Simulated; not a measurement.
All numbers below come from DFT PBE, scalar-relativistic, plane waves, PAW. All cells share a 420 eV cutoff and Γ-centred k meshes spaced at most about 0.3 Å⁻¹ (about 0.25 or finer for metals, 2π included). No spin polarisation.

Each guess is relaxed in cell and atoms at zero pressure, on a coarse mesh first where it starts far from rest and then on a converged one. The steps can't lower the symmetry of the start, but it can rise. Energies are static (0 K, no zero-point motion).

Two unrelaxed guesses for BeCd2Se3:

A.

```
CELL_PARAMETERS angstrom
4.33440 0.00000 0.00000
0.00000 4.33440 0.00000
0.00000 0.00000 7.39046
ATOMIC_POSITIONS crystal
Be 0.00000 0.00000 0.72715
Cd 0.50000 0.50000 0.93059
Cd 0.50000 0.50000 0.54259
Se 0.00000 0.00000 0.22092
Se 0.50000 0.00000 0.76177
Se 0.00000 0.50000 0.76177
```

B.

```
CELL_PARAMETERS angstrom
6.54393 0.00000 0.00000
-3.27197 5.66721 0.00000
0.00000 0.00000 3.59923
ATOMIC_POSITIONS crystal
Be 0.00000 0.00000 0.00000
Cd 0.33333 0.66667 0.00000
Cd 0.66667 0.33333 0.00000
Se 0.50000 0.00000 0.50000
Se 0.50000 0.50000 0.50000
Se 0.00000 0.50000 0.50000
```

Question: Which guess leads to the lower structure, and by how much?

Answer: A ends lower, by 0.69 eV/atom. A: P4mm at 23.1 Å³/atom → P4mm at 22.4 Å³/atom; B: P6/mmm at 22.2 Å³/atom → P6/mmm at 27.3 Å³/atom. Counting Se atoms around Be and Cd (those within 1.25 times the shortest such distance or 1.15 times the sum of covalent radii; a plus sign parts nearer from farther groups; the shortest distance is added where it is long for a bond; a slash parts the counts of unlike sites), the end of A has Be 1+4, Cd 4/8 from 3.1 Å and the end of B has Be 12 from 4.0 Å, Cd 6. End of A. Conventional cell: a = 4.471 Å, c = 6.735 Å. Around Be lie 1 Se at 2.18 Å, 4 Se at 2.41 Å and 4 Cd at 3.42 Å; around Cd on its first site lie 1 Cd at 2.77 Å and 4 Se at 2.84 Å; Se on a site of symmetry 4mm has 1 Be at 2.18 Å and 4 Cd at 3.28 Å; 2 more sites not described. End of B. Conventional cell: a = 6.884 Å, c = 3.986 Å. Around Be lie 6 Cd at 3.97 Å, 12 Se at 3.98 Å and 2 Be at 3.99 Å (long contacts); Cd has 6 Se at 2.81 Å, 5 Cd at 3.97–3.99 Å and 3 Be at 3.97 Å; Se has 4 Cd at 2.81 Å, 4 Se at 3.44 Å, 4 Be at 3.98 Å and 2 Se at 3.99 Å.

Ends held by symmetry can be saddle points.
